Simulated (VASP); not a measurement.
# CdSe (P6_3mc) in VASP: a series of runs, part 2 of 3

VASP 6.6.1. The steps go on from the part before.

## 3. Single point, PBE

This run uses another cell than the first one, of 28.10 Å³/atom.

INCAR

```
SYSTEM = CdSe
  PREC = Accurate
  ENCUT = 520
  EDIFF = 1E-6
  ISMEAR = -1
  SIGMA = 0.05
  LREAL = .FALSE.
  LASPH = .TRUE.
  NELM = 100
  ALGO = Normal
  ISIF = 2
  LWAVE = .FALSE.
  LCHARG = .FALSE.
  GGA = PE
  NBANDS = 26
```

KPOINTS

```
regular mesh
0
G
  10 10 5
  0 0 0
```

POSCAR

```
CdSe
1.0
    4.3000000000      0.0000000000      0.0000000000
   -2.1500000000      3.7239092363      0.0000000000
    0.0000000000      0.0000000000      7.0200000000
Cd Se
2 2
Direct
    0.6666666667      0.3333333333      0.5000000000
    0.3333333333      0.6666666667      0.0000000000
    0.6666666667      0.3333333333      0.8850000000
    0.3333333333      0.6666666667      0.3850000000
```

Potentials or basis: VASP PAW PBE potentials, release 64 (Cd, Se).

Started as:

```bash
> cat potpaw_PBE.64/Cd/POTCAR potpaw_PBE.64/Se/POTCAR > POTCAR
> mpirun -np 1 vasp_std > vasp.out
```

OUTCAR:

```text
SYSTEM = CdSe
   PREC = Accurate
   ENCUT = 520
   EDIFF = 1E-6
   ISMEAR = -1
   LREAL = .FALSE.
   LASPH = .TRUE.
   NELM = 100
   ISIF = 2
   GGA = PE

 ion  position               nearest neighbor table
   1  0.667  0.333  0.500-   4 2.61   4 2.61   4 2.61   3 2.70
   2  0.333  0.667  0.000-   3 2.61   3 2.61   3 2.61   4 2.70
   3  0.667  0.333  0.885-   2 2.61   2 2.61   2 2.61   1 2.70
   4  0.333  0.667  0.385-   1 2.61   1 2.61   1 2.61   2 2.70

  LATTYP: Found a hexagonal cell.
 ALAT       =     4.3000000000
 C/A-ratio  =     1.6325581395

  Lattice vectors:

 A1 = (   4.3000000000,   0.0000000000,   0.0000000000)
 A2 = (  -2.1500000000,   3.7239092363,   0.0000000000)
 A3 = (   0.0000000000,   0.0000000000,   7.0200000000)

Analysis of symmetry for initial positions (statically):
=====================================================================
 Subroutine PRICEL returns:
 Original cell was already a primitive cell.

 Routine SETGRP: Setting up the symmetry group for a
 hexagonal supercell.

 Subroutine GETGRP returns: Found 12 space group operations
 (whereof  6 operations were pure point group operations)
 out of a pool of 24 trial point group operations.

The static configuration has the point symmetry C_3v.
 The point group associated with its full space group is C_6v.

Analysis of symmetry for dynamics (positions and initial velocities):
=====================================================================
 Subroutine PRICEL returns:
 Original cell was already a primitive cell.

 Routine SETGRP: Setting up the symmetry group for a
 hexagonal supercell.

 Subroutine GETGRP returns: Found 12 space group operations
 (whereof  6 operations were pure point group operations)
 out of a pool of 24 trial point group operations.

The dynamic configuration has the point symmetry C_3v.
 The point group associated with its full space group is C_6v.

 Subroutine INISYM returns: Found 12 space group operations
 (whereof  6 operations are pure point group operations),
[... 119 lines left out ...]
     AMIX     =   0.40;   BMIX     =  1.00
     AMIX_MAG =   1.60;   BMIX_MAG =  1.00
  volume/ion in A,a.u.               =      28.10       189.64
  Fermi-wavevector in a.u.,A,eV,Ry     =   1.120059  2.116604 17.068937  1.254531
  Thomas-Fermi vector in A             =   2.256702
   LORBIT       =      0    0 simple, 1 ext, 2 COOP (PROOUT), +10 PAW based schemes
   GGA     = PE    functional components
   LHFCALC =     F    Hartree Fock is set to
   AEXX    =    0.0000 exact exchange contribution
   IVDW    =     0    specifies the selected vdW correction
   LEPSILON=     F    determine dielectric tensor
   LRPA    =     F    only Hartree local field effects (RPA)
 non-spin polarized calculation
  energy-cutoff  :      520.00
  volume of cell :      112.41
 maximum number of plane-waves:      3046
 NGX is ok and might be reduce to    32

 number of electron      35.9999998 magnetization

 Free energy of the ion-electron system (eV)
  ---------------------------------------------------
  ext. energy  EPLUGINS =         0.00000000
  ---------------------------------------------------
  free energy    TOTEN  =       -10.90614136 eV

  energy without entropy =      -10.90613327  energy(sigma->0) =      -10.90613732

 E-fermi :   1.3360     XC(G=0):  -8.8823

 val. band max:        0.9356092819   @ k =   0.0000   0.0000   0.0000
 cond. band min:       1.6387183112   @ k =   0.0000   0.0000   0.0000
 fundamental gap:      0.7031090293
 Fermi energy:         1.3360270535

 k-point     1 :       0.0000    0.0000    0.0000
  band No.  band energies     occupation
      1     -11.6590      2.00000
      2     -11.2930      2.00000
      3      -6.9988      2.00000
      4      -6.9988      2.00000
      5      -6.9433      2.00000
      6      -6.9433      2.00000
[... 685 lines left out ...]
     25       8.9422      0.00000
     26      10.0608      0.00000

 [... further k-points ...]

------------------------ aborting loop because EDIFF is reached ----------------------------------------

  FORCE on cell =-STRESS in cart. coord.  units (eV):
  Direction    XX          YY          ZZ          XY          YZ          ZX
  --------------------------------------------------------------------------------------
  -------------------------------------------------------------------------------------
  Total        2.8271412      2.8271412      1.3589083      0.0000000      0.0000000      0.0000000
  in kB       40.2952097     40.2952097     19.3685045      0.0000000      0.0000000      0.0000000
  external PRESSURE =      33.3196413 kB  Pullay stress =       0.0000000 kB

 VOLUME and BASIS-vectors are now :
 -----------------------------------------------------------------------------
  energy-cutoff  :      520.00
  volume of cell :      112.41
      direct lattice vectors                 reciprocal lattice vectors
     4.300000000  0.000000000  0.000000000     0.232558140  0.134267504  0.000000000
    -2.150000000  3.723909236  0.000000000     0.000000000  0.268535009  0.000000000
     0.000000000  0.000000000  7.020000000     0.000000000  0.000000000  0.142450142

 POSITION                                       TOTAL-FORCE (eV/Angst)
 -----------------------------------------------------------------------------------
      2.15000      1.24130      3.51000         0.000000     -0.000000      0.290904
     -0.00000      2.48261      0.00000        -0.000000      0.000000      0.290904
      2.15000      1.24130      6.21270         0.000000      0.000000     -0.290904
     -0.00000      2.48261      2.70270        -0.000000      0.000000     -0.290904
 -----------------------------------------------------------------------------------
    total drift:                               -0.000000     -0.000000      0.000092

  FREE ENERGIE OF THE ION-ELECTRON SYSTEM (eV)
  ---------------------------------------------------
  free  energy   TOTEN  =       -10.9061413616 eV

  energy  without entropy=      -10.9061332747  energy(sigma->0) =      -10.90613732
```

It took 98 s on 1 thread of Intel Xeon Platinum 8259CL at 2.50GHz (Skylake/Cascade Lake), shared host; peak memory 0.28 GiB.

Results:

| Item | Value |
| --- | --- |
| Free energy | -10.9061 eV |
| Pressure | 3.3 GPa |
| Largest force | 0.291 eV/Å |
| Band gap on the k mesh | 0.70 eV |

Forces on the atoms (eV/Å):
```
Cd   0.000  0.000  0.291
Cd   0.000  0.000  0.291
Se   0.000  0.000 -0.291
Se   0.000  0.000 -0.291
```

Stress tensor (GPa, compression positive):
```
4.03 0.00 0.00
0.00 4.03 0.00
0.00 0.00 1.94
```

Caveat: the cell stands under pressure; semilocal functionals underestimate gaps, and a narrow one can read as zero. Expect the measured gap to be larger: semilocal functionals such as PBE lack the derivative discontinuity.

## 4. Relaxation of cell and atoms, PBE+D4

This run uses another cell than the first one, of 28.10 Å³/atom.

INCAR

```
SYSTEM = CdSe
  PREC = Accurate
  ENCUT = 600
  EDIFF = 1E-6
  ISMEAR = -1
  SIGMA = 0.05
  LREAL = .False.
  LASPH = .True.
  NELM = 60
  ALGO = Normal
  ISIF = 3
  LWAVE = .False.
  LCHARG = .False.
  GGA = PE
  IVDW = 13
  IBRION = 2
  NSW = 60
  EDIFFG = -0.01
```

KPOINTS

```
regular mesh
0
Gamma
  7 7 4
  0 0 0
```

POSCAR is that of step 3.

Potentials or basis: VASP PAW PBE potentials, release 64 (Cd, Se).

Started as:

```bash
> cat potpaw_PBE.64/Cd/POTCAR potpaw_PBE.64/Se/POTCAR > POTCAR
> mpirun -np 1 vasp_std > vasp.out
```

OUTCAR:

```text
SYSTEM = CdSe
   PREC = Accurate
   ENCUT = 600
   EDIFF = 1E-6
   ISMEAR = -1
   LREAL = .False.
   LASPH = .True.
   NELM = 60
   ISIF = 3
   GGA = PE
   IVDW = 13
   IBRION = 2
   NSW = 60
   EDIFFG = -0.01

 ion  position               nearest neighbor table
   1  0.667  0.333  0.500-   4 2.61   4 2.61   4 2.61   3 2.70
   2  0.333  0.667  0.000-   3 2.61   3 2.61   3 2.61   4 2.70
   3  0.667  0.333  0.885-   2 2.61   2 2.61   2 2.61   1 2.70
   4  0.333  0.667  0.385-   1 2.61   1 2.61   1 2.61   2 2.70

  LATTYP: Found a hexagonal cell.
 ALAT       =     4.3000000000
 C/A-ratio  =     1.6325581395

  Lattice vectors:

 A1 = (   4.3000000000,   0.0000000000,   0.0000000000)
 A2 = (  -2.1500000000,   3.7239092363,   0.0000000000)
 A3 = (   0.0000000000,   0.0000000000,   7.0200000000)

Analysis of symmetry for initial positions (statically):
=====================================================================
 Subroutine PRICEL returns:
 Original cell was already a primitive cell.

 Routine SETGRP: Setting up the symmetry group for a
 hexagonal supercell.

 Subroutine GETGRP returns: Found 12 space group operations
 (whereof  6 operations were pure point group operations)
 out of a pool of 24 trial point group operations.

The static configuration has the point symmetry C_3v.
 The point group associated with its full space group is C_6v.

Analysis of symmetry for dynamics (positions and initial velocities):
=====================================================================
 Subroutine PRICEL returns:
 Original cell was already a primitive cell.

 Routine SETGRP: Setting up the symmetry group for a
 hexagonal supercell.

 Subroutine GETGRP returns: Found 12 space group operations
 (whereof  6 operations were pure point group operations)
 out of a pool of 24 trial point group operations.

The dynamic configuration has the point symmetry C_3v.
 The point group associated with its full space group is C_6v.

 Subroutine INISYM returns: Found 12 space group operations
 (whereof  6 operations are pure point group operations),
 and found     1 'primitive' translations

----------------------------------------------------------------------------------------

[... 108 lines left out ...]
   EMIN   =  10.00;   EMAX   =-10.00  energy-range for DOS
   EFERMI =   0.00;   METHOD = LEGACY
   ISMEAR =    -1;   SIGMA  =   0.05  broadening in eV -4-tet -1-fermi 0-gaus
   EFERMI_NEDOS =   21; number of points for ismear=-14 and -15
   IALGO  =     38    algorithm
   IMIX   =      4    mixing-type and parameters
     AMIX     =   0.40;   BMIX     =  1.00
     AMIX_MAG =   1.60;   BMIX_MAG =  1.00
  volume/ion in A,a.u.               =      28.10       189.64
  Fermi-wavevector in a.u.,A,eV,Ry     =   1.120059  2.116604 17.068937  1.254531
  Thomas-Fermi vector in A             =   2.256702
   LORBIT       =      0    0 simple, 1 ext, 2 COOP (PROOUT), +10 PAW based schemes
   GGA     = PE    functional components
   LHFCALC =     F    Hartree Fock is set to
   AEXX    =    0.0000 exact exchange contribution
   IVDW    =    13    specifies the selected vdW correction
   LEPSILON=     F    determine dielectric tensor
   LRPA    =     F    only Hartree local field effects (RPA)
 conjugate gradient relaxation of ions
 non-spin polarized calculation
  energy-cutoff  :      600.00
  volume of cell :      112.41
 maximum number of plane-waves:      3791
 NGX is ok and might be reduce to    36

--------------------------------------- Ionic step        1  -------------------------------------------

 number of electron      35.9999991 magnetization

 Free energy of the ion-electron system (eV)
  ---------------------------------------------------
  ext. energy  EPLUGINS =         0.00000000
  ---------------------------------------------------
  free energy    TOTEN  =       -10.90372175 eV

  energy without entropy =      -10.90370681  energy(sigma->0) =      -10.90371428

------------------------ aborting loop because EDIFF is reached ----------------------------------------

  DFT-D4 for vdW energy calculation

  Edisp (eV):   -1.29417
[... 111 lines left out ...]
  FREE ENERGIE OF THE ION-ELECTRON SYSTEM (eV)
  ---------------------------------------------------
  free  energy   TOTEN  =       -12.2228586047 eV

  energy  without entropy=      -12.2228301486  energy(sigma->0) =      -12.22284438

[... ionic steps 4 to 8 ...]

--------------------------------------- Ionic step        9  -------------------------------------------

 number of electron      36.0000005 magnetization

------------------------ aborting loop because EDIFF is reached ----------------------------------------
[... 79 lines left out ...]
--------------------------------------- Ionic step       11  -------------------------------------------

 number of electron      36.0000005 magnetization

 Free energy of the ion-electron system (eV)
  ---------------------------------------------------
  ext. energy  EPLUGINS =         0.00000000
  ---------------------------------------------------
  free energy    TOTEN  =       -10.96384874 eV

  energy without entropy =      -10.96381903  energy(sigma->0) =      -10.96383389

 E-fermi :   1.1227     XC(G=0):  -8.7844

 val. band max:        0.7851645938   @ k =   0.0000   0.0000   0.0000
 cond. band min:       1.4008948361   @ k =   0.0000   0.0000   0.0000
 fundamental gap:      0.6157302423
 Fermi energy:         1.1226596979

 k-point     1 :       0.0000    0.0000    0.0000
  band No.  band energies     occupation
      1     -11.7025      2.00000
      2     -11.3444      2.00000
      3      -7.0803      2.00000
      4      -7.0723      2.00000
      5      -7.0723      2.00000
      6      -7.0080      2.00000
[... 624 lines left out ...]
  FREE ENERGIE OF THE ION-ELECTRON SYSTEM (eV)
  ---------------------------------------------------
  free  energy   TOTEN  =       -12.2272758553 eV

  energy  without entropy=      -12.2272461484  energy(sigma->0) =      -12.22726100

 reached required accuracy - stopping structural energy minimisation
```

Run time: 7.1 min. Hardware: 1 thread of Intel Xeon Platinum 8259CL at 2.50GHz (Skylake/Cascade Lake), shared host; peak memory 0.3 GiB.

Results:

```
Free energy                           : -12.2273 eV
Relaxed volume                        : 28.72 Å³/atom
Relaxed cell                          : a = 4.330 Å, b = 4.330 Å, c = 7.078 Å, α = 90.00°, β = 90.00°, γ = 120.00°
Space group after relaxing (to 0.1 Å) : P6_3mc (No. 186)
Energy gained by relaxing             : 7.3 meV/atom
Ionic steps                           : 11
Pressure after relaxing               : 0.0 GPa
Band gap on the k mesh                : 0.62 eV
Dispersion energy per atom            : -0.316 eV
```

The path:
```csv
step,energy change (eV),largest force (eV/Å),pressure (GPa),volume (Å³)
1,0.0000,0.2940,1.25,112.41
2,-0.0239,0.0457,-0.46,116.01
3,-0.0250,0.0877,-0.20,115.38
4,-0.0264,0.0471,-0.01,114.93
5,-0.0266,0.0039,0.19,114.48
6,-0.0267,0.0209,0.11,114.65
7,-0.0280,0.0166,0.10,114.69
8,-0.0294,0.0043,0.04,114.80
9,-0.0294,0.0049,0.04,114.80
10,-0.0294,0.0035,-0.05,115.02
11,-0.0294,0.0013,0.01,114.90
```

Final structure:
```
Cd Se
1.0
     4.32951    0.00000    0.00000
    -2.16475    3.74946    0.00000
     0.00000    0.00000    7.07778
Cd Se
2 2
Direct
  0.66667 0.33333 0.50489
  0.33333 0.66667 0.00490
  0.66667 0.33333 0.88011
  0.33333 0.66667 0.38011
```

Caveat: semilocal functionals underestimate gaps, and a narrow one can read as zero.

(Part 2 of 3 ends here.)
